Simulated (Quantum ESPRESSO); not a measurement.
# TiAs (F-43m) in Quantum ESPRESSO: further runs

Runs on TiAs. Level: PBE. Tasks: band structure.

All numbers are computed with Quantum ESPRESSO 7.5; they aren't measurements. Logs are shortened: lines on timing, memory, paths and dates and some standing lists are left out, and cuts for length are marked.

### Step 1. Starting point

Symmetry: F-43m, No. 216, cubic system. The conventional cell has a = 5.763 Å, b = 5.763 Å, c = 5.763 Å, α = 90.00°, β = 90.00°, γ = 90.00°. Ti (site symmetry -43m) has 4 As at 2.50 Å as nearest neighbours. As (site symmetry -43m) is surrounded by 4 Ti at 2.50 Å.

The cell was built by a generator and needn't be a form met in nature.

### Step 2. Band structure, PBE

File pw.in:

```
&CONTROL
  calculation = 'scf'
  prefix = 'pwscf'
  outdir = './tmp'
  pseudo_dir = './pseudo'
  tprnfor = .true.
  tstress = .true.
  disk_io = 'low'
/
&SYSTEM
  ibrav = 0
  nat = 2
  ntyp = 2
  ecutwfc = 84
  nbnd = 21
  occupations = 'smearing'
  smearing = 'fd'
  degauss = 0.00367493
/
&ELECTRONS
  conv_thr = 4d-10
  electron_maxstep = 120
  mixing_beta = 0.5
/
ATOMIC_SPECIES
Ti    47.8670 Ti.upf
As    74.9216 As.upf
CELL_PARAMETERS angstrom
   0.0000000000    2.8815700000    2.8815700000
   2.8815700000    0.0000000000    2.8815700000
   2.8815700000    2.8815700000    0.0000000000
ATOMIC_POSITIONS angstrom
Ti     0.0000000000    0.0000000000    0.0000000000
As     4.3223550000    4.3223550000    4.3223550000
K_POINTS automatic
8 8 8 0 0 0
```

File pp_density.in:

```
&INPUTPP
  prefix = 'pwscf'
  outdir = './tmp'
  filplot = 'density.dat'
  plot_num = 0
/
&PLOT
  nfile = 1
  filepp(1) = 'density.dat'
  iflag = 3
  output_format = 6
  fileout = 'density.cube'
/
```

File pp_potential.in:

```
&INPUTPP
  prefix = 'pwscf'
  outdir = './tmp'
  filplot = 'potential.dat'
  plot_num = 11
/
&PLOT
  nfile = 1
  filepp(1) = 'potential.dat'
  iflag = 3
  output_format = 6
  fileout = 'potential.cube'
/
```

File pp_elf.in:

```
&INPUTPP
  prefix = 'pwscf'
  outdir = './tmp'
  filplot = 'elf.dat'
  plot_num = 8
/
&PLOT
  nfile = 1
  filepp(1) = 'elf.dat'
  iflag = 3
  output_format = 6
  fileout = 'elf.cube'
/
```

File bands.in:

```
&CONTROL
  calculation = 'bands'
  prefix = 'pwscf'
  outdir = './tmp'
  pseudo_dir = './pseudo'
  disk_io = 'low'
  verbosity = 'high'
/
&SYSTEM
  ibrav = 0
  nat = 2
  ntyp = 2
  ecutwfc = 84
  nbnd = 21
  occupations = 'smearing'
  smearing = 'fd'
  degauss = 0.00367493
/
&ELECTRONS
  conv_thr = 1d-08
  electron_maxstep = 120
  mixing_beta = 0.5
  diago_full_acc = .true.
  startingwfc = 'random'
/
ATOMIC_SPECIES
Ti    47.8670 Ti.upf
As    74.9216 As.upf
CELL_PARAMETERS angstrom
   0.0000000000    2.8815700000    2.8815700000
   2.8815700000    0.0000000000    2.8815700000
   2.8815700000    2.8815700000    0.0000000000
ATOMIC_POSITIONS angstrom
Ti     0.0000000000    0.0000000000    0.0000000000
As     4.3223550000    4.3223550000    4.3223550000
K_POINTS crystal
60
 0.0000000000  0.0000000000  0.0000000000 1
 0.0625000000  0.0000000000  0.0625000000 1
 0.1250000000  0.0000000000  0.1250000000 1
 0.1875000000  0.0000000000  0.1875000000 1
 0.2500000000  0.0000000000  0.2500000000 1
 0.3125000000  0.0000000000  0.3125000000 1
 0.3750000000  0.0000000000  0.3750000000 1
 0.4375000000  0.0000000000  0.4375000000 1
 0.5000000000  0.0000000000  0.5000000000 1
 0.5000000000  0.0625000000  0.5625000000 1
 0.5000000000  0.1250000000  0.6250000000 1
 0.5000000000  0.1875000000  0.6875000000 1
 0.5000000000  0.2500000000  0.7500000000 1
 0.4375000000  0.3125000000  0.7500000000 1
 0.3750000000  0.3750000000  0.7500000000 1
 0.3375000000  0.3375000000  0.6750000000 1
 0.3000000000  0.3000000000  0.6000000000 1
 0.2625000000  0.2625000000  0.5250000000 1
 0.2250000000  0.2250000000  0.4500000000 1
 0.1875000000  0.1875000000  0.3750000000 1
 0.1500000000  0.1500000000  0.3000000000 1
 0.1125000000  0.1125000000  0.2250000000 1
 0.0750000000  0.0750000000  0.1500000000 1
 0.0375000000  0.0375000000  0.0750000000 1
 0.0000000000  0.0000000000  0.0000000000 1
 0.0625000000  0.0625000000  0.0625000000 1
 0.1250000000  0.1250000000  0.1250000000 1
 0.1875000000  0.1875000000  0.1875000000 1
 0.2500000000  0.2500000000  0.2500000000 1
 0.3125000000  0.3125000000  0.3125000000 1
 0.3750000000  0.3750000000  0.3750000000 1
 0.4375000000  0.4375000000  0.4375000000 1
 0.5000000000  0.5000000000  0.5000000000 1
 0.5250000000  0.4500000000  0.5250000000 1
 0.5500000000  0.4000000000  0.5500000000 1
 0.5750000000  0.3500000000  0.5750000000 1
 0.6000000000  0.3000000000  0.6000000000 1
 0.6250000000  0.2500000000  0.6250000000 1
 0.5833333333  0.2500000000  0.6666666667 1
 0.5416666667  0.2500000000  0.7083333333 1
 0.5000000000  0.2500000000  0.7500000000 1
 0.5000000000  0.2857142857  0.7142857143 1
 0.5000000000  0.3214285714  0.6785714286 1
 0.5000000000  0.3571428571  0.6428571429 1
 0.5000000000  0.3928571429  0.6071428571 1
 0.5000000000  0.4285714286  0.5714285714 1
 0.5000000000  0.4642857143  0.5357142857 1
 0.5000000000  0.5000000000  0.5000000000 1
 0.4821428571  0.4821428571  0.5357142857 1
 0.4642857143  0.4642857143  0.5714285714 1
 0.4464285714  0.4464285714  0.6071428571 1
 0.4285714286  0.4285714286  0.6428571429 1
 0.4107142857  0.4107142857  0.6785714286 1
 0.3928571429  0.3928571429  0.7142857143 1
 0.3750000000  0.3750000000  0.7500000000 1
 0.6250000000  0.2500000000  0.6250000000 1
 0.5937500000  0.1875000000  0.5937500000 1
 0.5625000000  0.1250000000  0.5625000000 1
 0.5312500000  0.0625000000  0.5312500000 1
 0.5000000000  0.0000000000  0.5000000000 1
```

Potentials or basis: PseudoDojo 0.4.1 SR PBE standard.

Run with:

```console
$ OMP_NUM_THREADS=1 pw.x -in pw.in > pw.out
$ OMP_NUM_THREADS=1 pp.x -in pp_density.in > pp_density.out
$ OMP_NUM_THREADS=1 pp.x -in pp_potential.in > pp_potential.out
$ OMP_NUM_THREADS=1 pp.x -in pp_elf.in > pp_elf.out
$ OMP_NUM_THREADS=1 pw.x -in bands.in > bands.out
```

pw.out:

```text
This program is part of the open-source Quantum ESPRESSO suite
     for quantum simulation of materials; please cite
[... 9 lines left out ...]
     --------------------
     sticks:   dense  smooth     PW     G-vecs:    dense   smooth      PW
     Sum        1369    1369    397                33487    33487    5209

     Using Slab Decomposition

     bravais-lattice index     =            0
     lattice parameter (alat)  =       7.7009  a.u.
     unit-cell volume          =     322.9343 (a.u.)^3
     number of atoms/cell      =            2
     number of atomic types    =            2
     number of electrons       =        27.00
     number of Kohn-Sham states=           21
     kinetic-energy cutoff     =      84.0000  Ry
     charge density cutoff     =     336.0000  Ry
     scf convergence threshold =      4.0E-10
     mixing beta               =       0.5000
     number of iterations used =            8  plain     mixing
     Exchange-correlation= PBE
                           (   1   4   3   4   0   0   0)

     celldm(1)=   7.700928  celldm(2)=   0.000000  celldm(3)=   0.000000
     celldm(4)=   0.000000  celldm(5)=   0.000000  celldm(6)=   0.000000

     crystal axes: (cart. coord. in units of alat)
               a(1) = (   0.000000   0.707107   0.707107 )
               a(2) = (   0.707107   0.000000   0.707107 )
               a(3) = (   0.707107   0.707107   0.000000 )

     reciprocal axes: (cart. coord. in units 2 pi/alat)
               b(1) = ( -0.707107  0.707107  0.707107 )
               b(2) = (  0.707107 -0.707107  0.707107 )
               b(3) = (  0.707107  0.707107 -0.707107 )

     PseudoPot. # 1 for Ti read from file:
     Ti.upf
     Pseudo is Norm-conserving + core correction, Zval = 12.0
     Generated using ONCVPSP code by D. R. Hamann
     Using radial grid of 1586 points,  6 beta functions with:
                l(1) =   0
                l(2) =   0
                l(3) =   1
                l(4) =   1
                l(5) =   2
                l(6) =   2

     PseudoPot. # 2 for As read from file:
     As.upf
     Pseudo is Norm-conserving + core correction, Zval = 15.0
     Generated using ONCVPSP code by D. R. Hamann
     Using radial grid of 1358 points,  6 beta functions with:
                l(1) =   0
                l(2) =   0
                l(3) =   1
                l(4) =   1
                l(5) =   2
                l(6) =   2

     atomic species   valence    mass     pseudopotential
     Ti               12.00    47.86700     Ti( 1.00)
     As               15.00    74.92160     As( 1.00)

     24 Sym. Ops. (no inversion) found

   Cartesian axes

     site n.     atom                  positions (alat units)
         1        Ti     tau(   1) = (   0.0000000   0.0000000   0.0000000  )
         2        As     tau(   2) = (   1.0606602   1.0606602   1.0606602  )

     number of k points=    29  Fermi-Dirac smearing, width (Ry)=  0.0037
                       cart. coord. in units 2pi/alat
        k(    1) = (   0.0000000   0.0000000   0.0000000), wk =   0.0039062
        k(    2) = (   0.0883883   0.0883883  -0.0883883), wk =   0.0312500
        k(    3) = (   0.1767767   0.1767767  -0.1767767), wk =   0.0312500
        k(    4) = (   0.2651650   0.2651650  -0.2651650), wk =   0.0312500
        k(    5) = (  -0.3535534  -0.3535534   0.3535534), wk =   0.0156250
        k(    6) = (   0.1767767   0.0000000   0.0000000), wk =   0.0234375
[... 21 lines left out ...]
        k(   28) = (  -0.7071068   0.1767767  -0.0000000), wk =   0.0468750
        k(   29) = (  -0.7071068   0.3535534   0.0000000), wk =   0.0234375

     Dense  grid:    33487 G-vectors     FFT dimensions: (  45,  45,  45)

     Initial potential from superposition of free atoms

     starting charge      26.9982, renormalised to      27.0000
     Starting wfcs are   19 randomized atomic wfcs +    2 random wfcs

     Self-consistent Calculation

     iteration #  1     ecut=    84.00 Ry     beta= 0.50
     Davidson diagonalization with overlap
     ethr =  1.00E-02,  avg # of iterations =  4.9

     Threshold (ethr) on eigenvalues was too large:
     Diagonalizing with lowered threshold

     Davidson diagonalization with overlap
     ethr =  4.23E-04,  avg # of iterations =  1.6

     total energy              =    -330.85008036 Ry
     estimated scf accuracy    <       0.11441424 Ry

     iteration #  2     ecut=    84.00 Ry     beta= 0.50
     Davidson diagonalization with overlap
     ethr =  4.24E-04,  avg # of iterations =  2.0
[... 43 lines left out ...]
     total energy              =    -330.88702990 Ry
     estimated scf accuracy    <          5.8E-09 Ry

     iteration #  9     ecut=    84.00 Ry     beta= 0.50
     Davidson diagonalization with overlap
     ethr =  2.16E-11,  avg # of iterations =  2.0

     End of self-consistent calculation

          k = 0.0000 0.0000 0.0000 (  4279 PWs)   bands (ev):

   -48.6776 -26.1569 -26.1569 -26.1569 -26.1081 -26.1081 -24.9030 -24.9030
   -24.9030  -2.5322   6.4351   6.4351   6.4351   9.3427   9.3427  11.7884
    13.4657  13.4657  13.4657  16.3164  16.3164

          k = 0.0884 0.0884-0.0884 (  4204 PWs)   bands (ev):

   -48.6774 -26.1557 -26.1557 -26.1525 -26.1081 -26.1081 -24.9116 -24.9047
   -24.9047  -2.4146   6.1420   6.4855   6.4855   9.3059   9.3059  11.9034
    13.1140  13.2310  13.2310  16.2694  16.6140
[... 13 lines left out ...]
          k =-0.3536-0.3536 0.3536 (  4164 PWs)   bands (ev):

   -48.6763 -26.1492 -26.1492 -26.1258 -26.1083 -26.1083 -24.9626 -24.9145
   -24.9145  -1.6178   4.8219   6.7008   6.7008   9.5398   9.5398   9.6539
    11.7379  11.7379  13.6947  17.0010  17.0010

          k = 0.1768 0.0000 0.0000 (  4200 PWs)   bands (ev):

   -48.6774 -26.1546 -26.1546 -26.1526 -26.1083 -26.1080 -24.9113 -24.9068
   -24.9068  -2.3754   6.0772   6.4968   6.4968   9.1642   9.4056  12.0767
    12.7960  12.7960  13.5952  15.8056  16.9945

          k = 0.2652 0.0884-0.0884 (  4196 PWs)   bands (ev):

   -48.6770 -26.1526 -26.1518 -26.1443 -26.1086 -26.1079 -24.9270 -24.9112
   -24.9099  -2.1331   5.6450   6.5671   6.5913   9.0381   9.4526  11.4458
    12.2151  12.4428  13.8892  15.9550  16.8842
[... 19 lines left out ...]
          k =-0.0884-0.2652 0.2652 (  4207 PWs)   bands (ev):

   -48.6766 -26.1519 -26.1494 -26.1365 -26.1085 -26.1082 -24.9413 -24.9162
   -24.9101  -1.9148   5.3681   6.4834   6.6902   9.1410   9.4749  10.5920
    11.5269  12.6331  14.3244  16.1476  17.1227

          k = 0.0000-0.1768 0.1768 (  4191 PWs)   bands (ev):

   -48.6771 -26.1546 -26.1527 -26.1469 -26.1083 -26.1081 -24.9221 -24.9104
   -24.9061  -2.2344   5.8155   6.4933   6.5722   9.1664   9.3778  11.7796
    11.9949  13.1836  13.6596  16.2800  16.7364

          k = 0.3536 0.0000 0.0000 (  4208 PWs)   bands (ev):

   -48.6767 -26.1490 -26.1490 -26.1419 -26.1092 -26.1077 -24.9314 -24.9160
   -24.9160  -1.9702   5.4181   6.6841   6.6841   8.7648   9.5625  11.6036
    11.6036  11.7957  13.6267  15.6438  18.1800

          k = 0.4419 0.0884-0.0884 (  4184 PWs)   bands (ev):

   -48.6763 -26.1465 -26.1462 -26.1337 -26.1096 -26.1077 -24.9457 -24.9209
   -24.9204  -1.7003   5.1581   6.6804   6.8076   8.7164   9.6395  10.4081
    11.1061  11.4787  14.1571  15.8758  17.8391
[... 7 lines left out ...]
          k =-0.0884-0.4419 0.4419 (  4207 PWs)   bands (ev):

   -48.6760 -26.1462 -26.1437 -26.1253 -26.1090 -26.1082 -24.9583 -24.9291
   -24.9193  -1.4535   5.3515   6.0007   6.8851   8.9332   9.3349   9.8737
    10.6663  11.4368  14.7387  16.7995  18.0376

          k = 0.0000-0.3536 0.3536 (  4183 PWs)   bands (ev):

   -48.6763 -26.1490 -26.1454 -26.1299 -26.1085 -26.1084 -24.9510 -24.9257
   -24.9145  -1.6428   5.3618   6.1408   6.8123   9.1360   9.4311  10.0490
    10.7615  12.1048  15.0609  16.0528  17.6926

          k = 0.5303-0.0000 0.0000 (  4172 PWs)   bands (ev):

   -48.6761 -26.1433 -26.1433 -26.1303 -26.1107 -26.1074 -24.9517 -24.9253
   -24.9253  -1.5184   4.9323   6.9555   6.9555   8.4492   9.7271  10.4949
    10.5847  10.5847  13.9103  15.5079  19.6828

          k =-0.0884-0.6187 0.6187 (  4196 PWs)   bands (ev):

   -48.6759 -26.1421 -26.1417 -26.1256 -26.1111 -26.1075 -24.9581 -24.9295
   -24.9270  -1.3650   4.9188   6.8166   7.0389   8.4515   9.6866   9.6889
    10.4549  10.5890  14.2846  15.7494  19.7209

          k = 0.0000-0.5303 0.5303 (  4213 PWs)   bands (ev):

   -48.6759 -26.1433 -26.1416 -26.1241 -26.1102 -26.1079 -24.9589 -24.9329
   -24.9245  -1.3401   5.2323   6.2218   7.0035   8.4989   9.4748   9.7223
    10.5375  10.8472  14.5762  16.8147  19.0068

          k =-0.7071 0.0000 0.0000 (  4184 PWs)   bands (ev):

   -48.6758 -26.1409 -26.1409 -26.1246 -26.1121 -26.1073 -24.9602 -24.9291
   -24.9291  -1.3142   4.7683   7.1116   7.1116   8.3817   9.7977   9.8215
    10.1596  10.1596  14.0935  15.3766  20.9930

          k = 0.3536 0.1768 0.0000 (  4197 PWs)   bands (ev):

   -48.6766 -26.1503 -26.1480 -26.1371 -26.1089 -26.1079 -24.9395 -24.9189
   -24.9131  -1.8750   5.3709   6.5023   6.7251   8.9409   9.5486  10.7575
    11.2310  12.2519  14.5339  16.0543  16.5945

          k =-0.2652-0.4419 0.6187 (  4192 PWs)   bands (ev):

   -48.6762 -26.1477 -26.1454 -26.1288 -26.1090 -26.1081 -24.9535 -24.9243
   -24.9174  -1.5946   5.2211   6.3105   6.8235   9.0422   9.4792   9.9084
    10.8668  11.7393  15.0082  16.1195  17.1901
[... 13 lines left out ...]
          k =-0.0884-0.4419 0.6187 (  4196 PWs)   bands (ev):

   -48.6759 -26.1435 -26.1422 -26.1245 -26.1098 -26.1081 -24.9584 -24.9310
   -24.9253  -1.3612   5.3130   6.1457   6.9654   8.5529   9.3592   9.7743
    10.4482  11.0768  15.1069  16.7539  17.6994

          k = 0.0000-0.3536 0.5303 (  4207 PWs)   bands (ev):

   -48.6759 -26.1450 -26.1426 -26.1252 -26.1091 -26.1083 -24.9573 -24.9313
   -24.9221  -1.4092   5.5261   5.8553   6.9286   8.7418   9.2789   9.9189
    10.4254  11.3301  15.4139  16.4131  17.7471

          k =-0.7071 0.1768-0.0000 (  4202 PWs)   bands (ev):

   -48.6758 -26.1416 -26.1414 -26.1241 -26.1110 -26.1077 -24.9595 -24.9300
   -24.9292  -1.3136   5.0146   6.6515   7.0407   8.3743   9.4004   9.8109
    10.2269  10.7683  14.6443  15.9950  19.0235

          k =-0.7071 0.3536 0.0000 (  4188 PWs)   bands (ev):

   -48.6758 -26.1423 -26.1418 -26.1237 -26.1095 -26.1085 -24.9586 -24.9308
   -24.9293  -1.3129   5.5504   5.9185   6.9734   8.3700   9.2613   9.8179
    10.2826  11.0686  15.7814  17.0582  18.0041

     the Fermi energy is     8.9515 ev

!    total energy              =    -330.88702990 Ry
     estimated scf accuracy    <          1.6E-10 Ry
     smearing contrib. (-TS)   =      -0.00140695 Ry
     internal energy E=F+TS    =    -330.88562295 Ry

     The total energy is F=E-TS. E is the sum of the following terms:
     one-electron contribution =    -185.47411330 Ry
     hartree contribution      =     101.39121276 Ry
     xc contribution           =     -64.95023991 Ry
     ewald contribution        =    -181.85248250 Ry

     convergence has been achieved in   9 iterations

     Forces acting on atoms (cartesian axes, Ry/au):

     atom    1 type  1   force =     0.00000000    0.00000000    0.00000000
     atom    2 type  2   force =     0.00000000    0.00000000    0.00000000

     Total force =     0.000000     Total SCF correction =     0.000000

     Computing stress (Cartesian axis) and pressure

          total   stress  (Ry/bohr**3)                   (kbar)     P=        0.74
   0.00000501  -0.00000000   0.00000000            0.74       -0.00        0.00
   0.00000000   0.00000501  -0.00000000            0.00        0.74       -0.00
  -0.00000000   0.00000000   0.00000501           -0.00        0.00        0.74

=------------------------------------------------------------------------------=
   JOB DONE.
=------------------------------------------------------------------------------=
```

It took 2 min on 1 thread of Arm Neoverse V2, shared host; peak memory 0.12 GiB.

What came out:

* Free energy: -4501.9474 eV
* Pressure: 0.1 GPa
* Band gap on the k mesh: none (metal or under the smearing width)

Levels at the corners of the path, in eV from the Fermi level:
```
point  band 9  band 10  band 11  band 12  band 13  band 14  band 15  band 16  band 17  band 18
    Γ  -33.85   -11.48    -2.52    -2.52    -2.52     0.39     0.39     2.84     4.51     4.51
    X  -33.88   -10.27    -4.18    -1.84    -1.84    -0.57     0.85     0.87     1.21     1.21
    W  -33.88   -10.26    -3.40    -3.03    -1.98    -0.58     0.31     0.87     1.33     2.12
    K  -33.88   -10.29    -3.72    -2.73    -1.95    -0.45     0.52     0.77     1.59     1.90
    Γ  -33.85   -11.48    -2.52    -2.52    -2.52     0.39     0.39     2.84     4.51     4.51
    L  -33.87   -10.57    -4.13    -2.25    -2.25     0.59     0.59     0.70     2.79     2.79
    U  -33.88   -10.29    -3.72    -2.73    -1.95    -0.45     0.52     0.77     1.59     1.90
    W  -33.88   -10.26    -3.40    -3.03    -1.98    -0.58     0.31     0.87     1.33     2.12
    L  -33.87   -10.57    -4.13    -2.25    -2.25     0.59     0.59     0.70     2.79     2.79
    K  -33.88   -10.29    -3.72    -2.73    -1.95    -0.45     0.52     0.77     1.59     1.90
    U  -33.88   -10.29    -3.72    -2.73    -1.95    -0.45     0.52     0.77     1.59     1.90
    X  -33.88   -10.27    -4.18    -1.84    -1.84    -0.57     0.85     0.87     1.21     1.21
```

(Continued in part 2 of 2.)
